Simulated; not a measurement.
**Ag2S: a single-point run**

Aim: a sound single-point run of Ag2S. The structure is shown as the input types it. The cell is built on a prototype (antifluorite) and needn't be the phase found in nature.

Computed with an electronic-structure code (density functional or hybrid calculation with the settings of its input, plane waves (as first typed), unless a step's input says otherwise).

3 further runs of the same task are left out: 1 for a known fault of the program, 2 that didn't finish.

## Step 1: The structure to begin with

The structure is cubic, space group Fm-3m (No. 225). Conventional cell: a = 6.193 Å, b = 6.193 Å, c = 6.193 Å, α = 90.00°, β = 90.00°, γ = 90.00°. Around S (site symmetry m-3m) lie 8 Ag at 2.68 Å. Ag (site symmetry -43m) is surrounded by 4 S at 2.68 Å.

Coordinates:

```
S Ag
1.0
     0.00000    3.09666    3.09666
     3.09666    0.00000    3.09666
     3.09666    3.09666    0.00000
S Ag
1 2
Direct
  0.00000 0.00000 0.00000
  0.25000 0.25000 0.25000
  0.75000 0.75000 0.75000
```

## Step 2: The calculation

The input, input.yaml:

```yaml
crystal:
  lattice:
    - [0.0, 3.0966612346, 3.0966612346]
    - [3.0966612346, 0.0, 3.0966612346]
    - [3.0966612346, 3.0966612346, 0.0]
  atoms:
    - { symbol: S, position: [0.0, 0.0, 0.0] }
    - { symbol: Ag, position: [0.25, 0.25, 0.25] }
    - { symbol: Ag, position: [0.75, 0.75, 0.75] }
kpoints:
  mp_grid: { grid: [1, 1, 1] }
hamiltonian:
  xc: pbe
scf:
  occupations: { method: fermi_dirac, width: 0.02 }
  n_extra_bands: 4
output:
  forces: true
  stress: true
  eigenvalues: true
```

Started as:

```console
$ dft run input.yaml --threads 4 --pin off --max-ram 3686MiB --backend cpu --events-out ev --progress --plain --runs-dir out
```

Q: Will this input give a usable result? If not, why, and what should change?

This run ends as converged. It gives a pressure of 39 GPa, which is large; a structure far from rest gives such values too, whatever the setting.

In the input, kpoints.mp_grid.grid is [1, 1, 1]. Band dispersion is ignored when only one k-point is used.

The test: set kpoints.mp_grid.grid to [6, 6, 6].

Of two timed runs behind this (inputs of 3 atoms), the shorter needed 1.2 s of wall time and the longer 1.3 s, on 4 threads (processor not recorded). For example: PBE single point, 1.2 s. The program was a development build.
